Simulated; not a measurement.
**AcSb in the zincblende structure**

The computed numbers are results of PBE, scalar-relativistic (no spin polarisation) in a plane-wave PAW code at 600 eV, Γ-centred 8×8×8 mesh, 0.05 eV Gaussian smearing; PAW files: the program's generated set soft_2.

```cif
data_structure
_symmetry_space_group_name_H-M 'P 1'
_symmetry_Int_Tables_number 1
_cell_length_a 5.3226
_cell_length_b 5.3226
_cell_length_c 5.3226
_cell_angle_alpha 60.000
_cell_angle_beta 60.000
_cell_angle_gamma 60.000
_cell_volume 106.63
loop_
_atom_site_label
_atom_site_type_symbol
_atom_site_fract_x
_atom_site_fract_y
_atom_site_fract_z
_atom_site_occupancy
Ac1 Ac 0.00000 0.00000 0.00000 1
Sb1 Sb 0.25000 0.25000 0.25000 1
```

The structure was built from a prototype; whether the compound forms in it isn't claimed.

The geometry was relaxed with PBE and stays fixed; the gap of the first row includes a band path, the others are on their meshes. A negative pressure means that the level wants a smaller cell.

```
                       level  k-mesh  gap (eV)  P (GPa)  f electrons (Löwdin)  rough cost (core-min)
                         PBE   8×8×8      1.36      0.0                  0.30                      –
                      PBEsol   8×8×8      1.30     -1.2                  0.30                   0.28
PBE with spin–orbit coupling   8×8×8      1.17     -0.1                  0.28                      2
                      r²SCAN   8×8×8      1.61     -0.1                  0.30                    0.5
```

(1) Give the gap and the pressure for LDA (8×8×8).

Answer:

(1) Gap 1.22 eV, pressure -2.0 GPa; cost of the order of 18 core-seconds.

**Why the levels differ.**

To first order a pressure P at this geometry moves the equilibrium volume by ΔV/V ≈ P/B0, with B0 = 30 GPa from PBE's equation of state: PBE with spin–orbit coupling −0.12/30.0 = −0.4 %, about 53.1 Å³/atom; PBEsol −1.23/30.0 = −4.1 %, about 51.1 Å³/atom; LDA −1.99/30.0 = −6.6 %, about 49.8 Å³/atom (from 53.31). These are estimates, not relaxations, and those over 6 % overshoot where the cell shrinks, since it stiffens.

The pressures rise from LDA over PBEsol to PBE. The gradient terms favour an uneven density and so weaken the binding; PBEsol's are smaller than PBE's, and LDA has none.

Spin–orbit coupling narrows the gap on the mesh by 0.20 eV: it mixes and splits the levels near the band edges, and the outer parts move into the gap.

Kohn–Sham gaps of semilocal functionals lie under measured ones, often by a third or more.

Pressures are a third of the stress tensor's trace; costs are rough, on shared cores.
